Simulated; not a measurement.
Kick test of a cell of GaN

It was reached by relaxing an invented guess, and it needn't be the stable form of this composition.

Theory: DFT PBE, scalar-relativistic, plane waves, PAW. Settings: cutoff 420 eV, Γ-centred mesh 12×12×4 on the computed 6-atom cell, Gaussian smearing of 0.02 eV; no spin polarisation.

The cell below (6 atoms, space group P6_222 (No. 180)) is relaxed within its symmetry.

```
CELL_PARAMETERS angstrom
3.16363 0.00000 0.00000
-1.58182 2.73979 0.00000
0.00000 0.00000 7.43930
ATOMIC_POSITIONS crystal
Ga 0.00000 0.50000 0.16667
Ga 0.50000 0.50000 0.83333
Ga 0.50000 0.00000 0.50000
N 0.50000 0.50000 0.33333
N 0.50000 0.00000 0.00000
N 0.00000 0.50000 0.66667
```

For the test a repeat of it with 12 atoms (edges 3.16, 5.48, 7.44 Å) was strained at random (σ = 1.5 % a component), the atoms were moved at random (σ = 0.05 Å), and all was relaxed again on a coarse 4×4×2 mesh (in the run’s order of axes) with 0.10 eV smearing, with no symmetry imposed.

Question: Is the structure stable against such a distortion?

Answer: It returns, within 1 meV/atom of the unmoved cell on that mesh and with the same symmetry when read at 0.1 Å (C222 at 0.01 Å, so small strains and shifts remain). So it is stable against the distortions that fit this cell and that this random move excites. Modes that don't fit the cell aren't tested. Another cell of GaN relaxed alike, in Pm-3n, lies 242 meV/atom lower, so this cell isn't the stable form at this level.

Wall-clock times, where recorded: PBE single point (12 atoms), 12 s; PBE cell relaxation (3 runs, 6 to 12 atoms), 50 s to 1.9 min each. They ran on one thread of Arm Neoverse V1 or Arm Neoverse V2. Launch command: `dft run input.yaml --threads 1 --pin off --max-ram 2560MiB --backend cpu --events-out ev --progress --plain --runs-dir out`. Each time covers all that its run computed. The hosts were shared, so the times are rough. The program was a development build.
